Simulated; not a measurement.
Ba2TeSe, ordered on the rocksalt lattice (R-3m) with 4 atoms a cell, relaxed with r2SCAN: 6 runs in a plane-wave code, each a calculation of independent-particle optics. Space group R-3m (No. 166), trigonal; a = 4.840 Å, c = 23.795 Å in the conventional setting, 40.23 Å³ an atom. Se is surrounded by 6 Ba at 3.36 Å; Te is surrounded by 6 Ba at 3.49 Å; Ba is surrounded by 3 Se at 3.36 Å and 3 Te at 3.49 Å. (Calculated; spin-unpolarised; the phase may be known or hypothetical.)

```
CELL_PARAMETERS angstrom
2.42012 1.39726 7.93170
-2.42012 1.39726 7.93170
0.00000 -2.79452 7.93170
ATOMIC_POSITIONS crystal
Se 0.00000 0.00000 0.00000
Te 0.50000 0.50000 0.50000
Ba 0.25487 0.25487 0.25487
Ba 0.74513 0.74513 0.74513
```

On meshes this coarse, single peaks can be features of the mesh. No local fields, no excitons; the zone sum runs over the cells of the mesh, and ε∞ includes the bands left out of the spectrum. Up to four peaks are listed, those above 15 % of the tallest and inside the complete range; the four can differ from row to row. Rows marked drawn have settings drawn at random (some not listed).

```tsv
functional	k mesh	broadening (eV)	scissors (eV)	range (eV)	settings	direct gap on the mesh before scissors (eV)	ε∞ xx	ε∞ yy	ε∞ zz	complete up to (eV)	tallest peaks of mean ε₂ (eV)
r2SCAN	6×6×6	0.1	0.00	0–13	chosen	2.37	5.36	5.36	5.38	13.0	4.80 5.05 5.70 6.20
PBE	6×6×6	0.1	0.77 (to HSE06)	0–13	chosen	2.02	5.45	5.45	5.47	13.0	5.05 5.95 6.40 7.60
r2SCAN	4×4×4	0.4	0.30	0–20	drawn	2.37	5.23	5.23	5.25	20.0	6.10 18.40
r2SCAN	4×4×4	0.15	1.00	0.5–6	drawn	2.37	4.71	4.71	4.73	6.0	5.10
```

Task: Estimate from these rows what the further settings give.

| functional | k mesh | broadening (eV) | scissors (eV) | range (eV) | settings |
| --- | --- | --- | --- | --- | --- |
| PBE | 6×6×6 | 0.1 | 0.00 | 0–13 | chosen |
| PBE | 4×4×4 | 0.03 | 0.30 | 0–10 | drawn |

Result:
```csv
functional,k mesh,broadening (eV),scissors (eV),range (eV),settings,direct gap on the mesh before scissors (eV),ε∞ xx,ε∞ yy,ε∞ zz,complete up to (eV),tallest peaks of mean ε₂ (eV)
PBE,6×6×6,0.1,0.00,0–13,chosen,2.02,6.15,6.15,6.17,13.0,4.25 5.20 5.65 6.80
PBE,4×4×4,0.03,0.30,0–10,drawn,2.02,5.85,5.85,5.87,10.0,4.60 4.80 5.50 5.90
```

The fundamental gap is indirect (1.70 eV with PBE on 6×6×6); the table holds the direct one.

Spin-orbit coupling is left out, which matters wherever the heavy atoms make up the band edges.

Run times: 6 timed runs behind this (inputs of 4 atoms) needed 48 s to 3 min of wall time each (median 85 s), on 4 threads of Arm Neoverse V2. Launch command: `dft run input.yaml --threads 4 --pin off --max-ram 3686MiB --backend cpu --events-out ev --progress --plain --runs-dir out`. The hosts were shared, so the times are rough. The program was a development build.
